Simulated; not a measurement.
# A series in volume ratio on TeO2

All results are calculated. Plane-wave density functional theory, PAW datasets, Gaussian smearing 0.05 eV: equation of state, the given cell scaled in volume with shape and atoms relaxed at each volume.

The cell before it is scaled or strained:
```
CELL_PARAMETERS angstrom
1.88120 1.08610 3.07620
-1.88120 1.08610 3.07620
0.00000 -2.17230 3.07620
ATOMIC_POSITIONS crystal
Te 0.00000 0.00000 0.00000
O 0.24990 0.24990 0.24990
O 0.75010 0.75010 0.75010
```

Settings of every row: paw set soft_2; functional PBEsol; spin treatment none; moment partition spheres; spin axis none; wave cutoff 420 eV; k mesh 10x10x10; symmetry use detected.

Atom hubbard u: 0 on all atoms.

Limits: no dispersion term, layers or molecules are underbound; no spin-orbit coupling, which can matter with elements this heavy; the cell comes from a prototype or a list of computed structures and needn't be the stable phase.

| row | volume ratio | V (Å³/atom) | energy above given cell (meV per atom) | pressure (GPa) |
| --- | --- | --- | --- | --- |
| 1 | 0.96 | 12.068 | 12.12 | 7.968 |
| 2 | 0.98 | 12.319 | 2.94 | 3.794 |
| 3 | 1 | 12.571 | 0 | 0.048 |
| 4 | 1.02 | 12.822 | ? | ? |
| 5 | 1.04 | 13.074 | 10.18 | -6.328 |

Question: what energy above given cell and pressure should row 4 give?

Worked fit of energy above given cell. Take u = (V_r/V)^(2/3) − 1 with V_r = 12.445 Å³ an atom, which is twice the finite (Eulerian) strain; such expansions in the strain, on which the Birch-Murnaghan equation of state is built, carry the rest volume and the bulk modulus. The shown rows have u = 0.02072, 0.00681, -0.00669, -0.03234. Least squares give energy above given cell = 0.739 + 220.37 × u + 15845.9 × u² meV per atom; a straight line predicts inner rows, each left out in turn, worse (root mean square 7 against 0.069 meV per atom). The rows lie off it by 0.01, -0.03, 0.03, -0.01. Its lowest point lies at u = -0.0070, or V = 12.58 Å³ an atom, and the curvature there gives the bulk modulus with shape and atoms relaxed, B = (4/9)(1 + u)² E″(u)/V = 177 GPa. The withheld row has u = -0.0197, so the fit gives 0.739 + 220.37 × (-0.0197) + 15845.9 × (-0.0197)² = 2.55 meV per atom.

The calculation gave 2.58 meV per atom. The fit lies 0.03 meV per atom (1.2 % of the value, 0.25 % of the column's range) below it; its largest miss of a shown row is 0.03 meV per atom.

Worked fit of pressure. Take u = (V_r/V)^(2/3) − 1 with V_r = 12.445 Å³ an atom, which is twice the finite (Eulerian) strain; such expansions in the strain, on which the Birch-Murnaghan equation of state is built, carry the rest volume and the bulk modulus. The shown rows have u = 0.02072, 0.00681, -0.00669, -0.03234. Least squares give pressure = 1.8701 + 278.283 × u + 767.29 × u² GPa; a straight line predicts inner rows, each left out in turn, worse (root mean square 0.34 against 0.014 GPa). The rows lie off it by 0.002, -0.007, 0.005, -0.001 (root mean square 0.0044 GPa). The pressure vanishes at u = -0.0068, or V = 12.57 Å³ an atom, and there the bulk modulus with shape and atoms relaxed is B = −V dP/dV = (2/3)(1 + u) dP/du = 177 GPa. The withheld row has u = -0.0197, so the fit gives 1.8701 + 278.283 × (-0.0197) + 767.29 × (-0.0197)² = -3.314 GPa.

The calculation gave -3.313 GPa. The fit lies 0.001 GPa (0.007 % of the column's range) below it, one unit of the last digit.

Wall time of the runs with 3 atoms in the input, where recorded: PBEsol fixed-volume relaxation (4 runs), 4.2 to 4.8 s each; PBEsol single point, 5.9 s. They ran on 4 threads (processor not recorded). This isn't a like-for-like benchmark. The program was a development build.
